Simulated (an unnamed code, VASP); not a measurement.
TlBr in VASP and in the unnamed code

The input INCAR:

```
SYSTEM = TlBr
PREC     = Accurate       ! precision mode
ENCUT    = 520            ! plane-wave cutoff, eV
EDIFF    = 1E-6           ! SCF threshold, eV
ISMEAR   = -1             ! smearing method
SIGMA    = 0.02           ! smearing width, eV
LREAL    = .FALSE.        ! projectors in reciprocal space
LASPH    = .TRUE.         ! aspherical terms in the spheres
NELM     = 100            ! most SCF steps
ALGO     = Normal         ! electronic algorithm
ISIF     = 2              ! what is computed and relaxed
LWAVE    = .FALSE.        ! write WAVECAR
LCHARG   = .TRUE.         ! write CHGCAR
GGA      = PE             ! functional
LELF     = .TRUE.         ! ELF
LVHAR    = .TRUE.       
NBANDS   = 17             ! bands
```

The input KPOINTS:

```
Automatic mesh
0
G
  6 6 6
  0 0 0
```

Contents of POSCAR:

```
TlBr
1.0
    3.7911662379      0.0000000000      0.0000000000
    0.0000000000      3.7911662379      0.0000000000
    0.0000000000      0.0000000000      3.7911662379
Tl Br
1 1
Direct
    0.0000000000      0.0000000000      0.0000000000
    0.5000000000      0.5000000000      0.5000000000
```

Input for the unnamed code:

```yaml
crystal:
  lattice:
    - [3.7911662379, 0.0, 0.0]
    - [0.0, 3.7911662379, 0.0]
    - [0.0, 0.0, 3.7911662379]
  atoms:
    - { symbol: Tl, position: [0.0, 0.0, 0.0] }
    - { symbol: Br, position: [0.5, 0.5, 0.5] }
kpoints:
  mp_grid: { grid: [6, 6, 6] }
  band_path:
    path:
      - [0.0, 0.0, 0.0]
      - [0.0, 0.5, 0.0]
      - [0.5, 0.5, 0.0]
      - [0.5, 0.5, 0.5]
      - [0.0, 0.0, 0.5]
    npoints: 1
hamiltonian:
  xc: pbe
scf:
  occupations: { method: fermi_dirac, width: 0.02 }
  n_extra_bands: 4
output:
  forces: true
  stress: true
  eigenvalues: true
  write_density: true
  write_potential: true
  elf: true
  volumetric_format: npy
```

Change from the starting cell: hydrostatic strain -5.1%.

Alike in both runs: task single point; functional PBE; k mesh 6 × 6 × 6; occupations fermi-dirac, width 0.02 eV; no spin polarisation.

|  | VASP | unnamed code |
| --- | --- | --- |
| version | VASP 6.6.1 | unnamed code |
| potentials or method | VASP PAW PBE potentials, release 64 (Tl_d, Br) | plane waves, PAW |
| plane-wave cutoff (eV) | 520 | 420 |
| valence electrons in the cell | 20 | 20 |

VASP gave:

| Quantity | Value |
| --- | --- |
| gap on the k mesh at the Fermi level (eV) | 1.42 |
| pressure (GPa) | 6.6 |

Question: Which values does the unnamed code return?

Answer: gap on the k mesh at the Fermi level (eV): 1.41; pressure (GPa): 6.6.

With one functional, cell and mesh, what is left measures potentials, basis and numerics.

Caveats: spin-orbit coupling is left out, which as a rule narrows the gap of such compounds by several tenths of an eV. A k mesh can miss the band edges.

Run times:

- unnamed code: 2.7 s of wall time on 4 threads (processor not recorded), started by `dft run input.yaml --threads 4 --pin off --max-ram 3686MiB --backend cpu --events-out ev --progress --plain --runs-dir out`.

Each run was timed once on a shared host, so it is rough. A run may also have computed things that aren't shown. The unnamed code was a development build. These times show the scale of the cost.
